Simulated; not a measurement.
## Gradients around a point defect in CaF2 with an F vacancy

Defect: an F vacancy, cell charge +1, 47 atoms; a supercell of CaF2 (space group Pnma) built from a computed structure from the Materials Project (it need not be an observed phase), with the ions relaxed around the defect (PBE).

```
CELL_PARAMETERS angstrom
-5.92910 3.56362 6.99178
5.92910 -3.56362 6.99178
5.92910 3.56362 -6.99178
ATOMIC_POSITIONS crystal
Ca 0.57247 0.56755 0.25581
Ca 0.07685 0.07814 0.25684
Ca 0.06175 0.56755 0.74508
Ca 0.57130 0.07814 0.75129
Ca 0.42477 0.43291 0.75814
Ca 0.93246 0.93641 0.75395
Ca 0.93083 0.43057 0.24974
Ca 0.42883 0.92305 0.24422
Ca 0.42524 0.68849 0.49231
Ca 0.92864 0.17801 0.49665
Ca 0.94618 0.68849 0.01325
Ca 0.43136 0.17801 0.99936
Ca 0.56432 0.30398 0.48966
Ca 0.06968 0.82448 0.50481
Ca 0.07523 0.32706 0.00183
Ca 0.56843 0.81460 0.99617
F 0.24331 0.33190 0.39736
F 0.71061 0.82094 0.36716
F 0.68454 0.33190 0.83858
F 0.20378 0.82094 0.86033
F 0.79459 0.68174 0.63715
F 0.29021 0.17678 0.63656
F 0.28547 0.67579 0.14031
F 0.79613 0.17998 0.13385
F 0.31759 0.63775 0.62466
F 0.80053 0.16009 0.62087
F 0.76309 0.63775 0.07015
F 0.28922 0.16009 0.10955
F 0.70690 0.34318 0.38629
F 0.20255 0.83661 0.38406
F 0.20987 0.35325 0.89338
F 0.69896 0.81593 0.86696
F 0.09006 0.03614 0.69608
F 0.08599 0.53188 0.19589
F 0.58732 0.03302 0.19570
F 0.42747 0.47179 0.33426
F 0.90915 0.96055 0.29408
F 0.88753 0.47179 0.79432
F 0.41647 0.96055 0.80140
F 0.40997 0.10017 0.44020
F 0.91687 0.61011 0.44324
F 0.91606 0.12178 0.95572
F 0.40772 0.61107 0.95335
F 0.59172 0.89726 0.55909
F 0.08196 0.38979 0.55020
F 0.08817 0.89726 0.05555
F 0.58959 0.38979 0.05783
```

Atom numbers follow the list; atoms alike are taken as one site, whose name carries the number of the first.

The vacancy sits at fractional position (0.5882, 0.5350, 0.6967).

Method: Kohn–Sham DFT, r2SCAN, plane waves and PAW, scalar-relativistic, 500 eV cutoff, Γ-centred 3×3×3 k-points, Fermi–Dirac smearing 0.01 eV, cell charge +1.

Conventions: |V_zz| ≥ |V_yy| ≥ |V_xx|, η = (V_xx − V_yy)/V_zz, C_Q = eQV_zz/h.

Moments used: Q(43Ca) = -40.80 mb. A dash for C_Q marks nuclei without such a moment.

The last gradient column comes from a run on the pure host: its own cell of 12 atoms at the same lattice, r2SCAN, 5×8×4 k-points, ions relaxed with PBE. Small differences can come from the two k-meshes.

Question: What gradients do the nuclei at and around the defect feel?

Answer: The run is not spin-polarised.

| site | atoms alike | distance (Å) | V_zz (10²¹ V/m²) | η | C_Q (MHz) | V_zz (η) in the pure host |
| --- | --- | --- | --- | --- | --- | --- |
| Ca9 | 2 | 2.40 | -2.97 | 0.76 | 2.93 | -1.79 (0.65) |
| Ca5 | 1 | 2.40 | 2.76 | 0.38 | -2.73 | -1.79 (0.65) |
| F36 | 2 | 2.47 | -1.75 | 0.31 | – | 1.48 (0.21) |
| Ca13 | 1 | 2.48 | 3.84 | 0.54 | -3.79 | -1.79 (0.65) |
| F25 | 2 | 2.48 | 1.91 | 0.49 | – | -1.54 (0.08) |
| F17 | 2 | 2.52 | -1.99 | 0.91 | – | -1.54 (0.08) |
| Ca8 | 1 | 5.81 | -2.11 | 0.86 | 2.08 | -1.79 (0.65) |
| F33 | 1 | 6.91 | 1.33 | 0.15 | – | 1.48 (0.21) |

The nearest sites are listed, then the nearest (where missing) and the farthest of each element: 8 of 35 sites, with |V_zz| up to 2.64 on the others.

Against the pure host, among the host's own atoms, the gradient tensor moves most on Ca5 at 2.40 Å, by 4.11 along its most changed direction (V_zz from -1.79 to 2.76); on F33, the farthest listed (6.91 Å), it moves by 0.26. On F36, Ca13 and F25 the largest value lies along another axis than in the host, so the two V_zz can't be compared directly.

The defect repeats with the cell of 47 atoms, so it feels its images. Ca8 and F33 lie about as near to a second image as to the first, so V_zz and η there (zeros too) aren't those beside a lone defect. A uniform background compensates the cell's charge. Where η is near 1 the sign of V_zz means little.

The run took 3 min of wall time (12 min of CPU time) and 4.9 GiB at its peak, on 4 threads of Arm Neoverse V1 (aarch64; 8 cores open to the job, memory cap 8.0 GiB, no GPU), a shared host with a load of 0.7 a core.
